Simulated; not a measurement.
BaF₂, a strained cell with displaced atoms

```
Ba F
1.0
    -0.02169    3.09238    3.00993
     3.11846   -0.06984    3.05808
     3.07627    3.09834   -0.02765
Ba F
1 2
Direct
  0.01567 0.00581 0.98055
  0.25563 0.23258 0.25267
  0.73483 0.75495 0.76324
```

Method: PBE, no spin polarisation; PAW, plane waves to 420 eV, 5×5×5 (shifted by 0.5, 0.5, 0 steps) mesh, fermi-dirac occupations (width 0.0226 eV), atoms fixed.

What is the band gap?

The gap on the k mesh is 7.14 eV; the mesh may miss the band edges, so the true gap of this level can be smaller.

What do density and ELF say about some of the short contacts?

Ba–F at 2.56 Å: least valence density 0.26 e/Å³ and ELF 0.10 there, a closed-shell (ionic or weak) contact. F–F at 3.01 Å: least valence density 0.06 e/Å³ and ELF 0.02 there, a closed-shell (ionic or weak) contact. Both are smooth PAW fields, read partly inside the augmentation spheres.

Where is the largest force?

The largest is on Ba1: 0.39 eV/Å, components (0.20, -0.01, -0.34). It makes 140° with the line to a nearest neighbour, F3 at 2.56 Å, pointing away from it.

Is the cell too large or too small?

The pressure is 2.1 GPa (compression positive), so with the atoms held at these fractions the cell would first expand. The principal stresses 0.3, 2.4, 3.7 GPa differ, so its shape would change too.

Is it stable against the elements?

-3.88 eV an atom against the elements' usual phases (free molecules for gases, crystals otherwise, with no correction for O₂ or N₂), so it is bound against them; other compounds may still compete. Relaxing would lower it.

Give the Bader charges.

Bader charges in e: Ba +1.68, F -0.84. In the mean Ba gives up most and F takes most.

Origin: a strained cell with displaced atoms, so it need not be a known compound. Caveats: an odd or shifted mesh can miss the band edges, so this level's true gap may be smaller.

The run behind this (3 atoms in its input) took 19 s of wall time on 2 threads of Arm Neoverse N1. The command was `dft run input.yaml --threads 2 --pin off --max-ram 2560MiB --backend cpu --events-out ev --progress --plain --runs-dir out`. The host was shared with other jobs. The program was a development build.
